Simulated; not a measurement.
Level of theory: DFT PBE, scalar-relativistic, plane waves, PAW. All cells share a 420 eV cutoff and Γ-centred k meshes spaced at most about 0.3 Å⁻¹ (about 0.25 or finer for metals, 2π included). Spin is collinear.

All energies are static (0 K, no zero-point motion).

Compare these two cells of CoSi₄Ru₃, each relaxed at this level.

A. (parallel moments up to 0.7 μB) Space group P4/mmm (No. 123), tetragonal, a = 4.125 Å, c = 5.798 Å. Si has 2 Co at 2.51 Å, 6 Ru at 2.51–2.54 Å and 6 Si at 2.85–2.95 Å; Co is surrounded by 8 Si at 2.51 Å and 6 Ru at 2.90–2.92 Å; Ru on its first site has 8 Si at 2.54 Å and 6 Ru at 2.90–2.92 Å; Ru on its second site is surrounded by 8 Si at 2.54 Å, 2 Co at 2.90 Å and 4 Ru at 2.92 Å; Ru on its third site is surrounded by 8 Si at 2.51 Å, 2 Ru at 2.90 Å and 4 Co at 2.92 Å.

B. (parallel moments up to 0.6 μB) Space group P4/mmm (No. 123), tetragonal, a = 5.795 Å, c = 2.924 Å. Si is surrounded by 2 Co at 2.48 Å, 6 Ru at 2.52–2.55 Å and 6 Si at 2.84–2.96 Å; Co has 8 Si at 2.48 Å, 4 Ru at 2.90 Å and 2 Co at 2.92 Å; Ru on a site of symmetry 4/mmm has 8 Si at 2.55 Å and 6 Ru at 2.90–2.92 Å; Ru on a site of symmetry mmm is surrounded by 8 Si at 2.52 Å, 2 Co at 2.90 Å and 4 Ru at 2.90–2.92 Å.

**Question.** Which arrangement of the elements on these sites is preferred, and by what margin?

**Answer.** B is lower, by 14 meV/atom. The two share one framework of sites and differ in which element sits where. A has space group P4/mmm (No. 123), 12.3 Å³/atom and no gap on its mesh; B has space group P4/mmm (No. 123), 12.3 Å³/atom and no gap. Counting Si atoms around Co and Ru (those within 1.25 times the shortest such distance or 1.15 times the sum of covalent radii), A and B both have Co 8, Ru 8. Both come from invented guesses.

The k mesh leaves some 4 meV/atom of noise in the energy of each metallic cell. The magnetic state reached may not be the lowest. Cells relaxed within their symmetry can be saddle points.
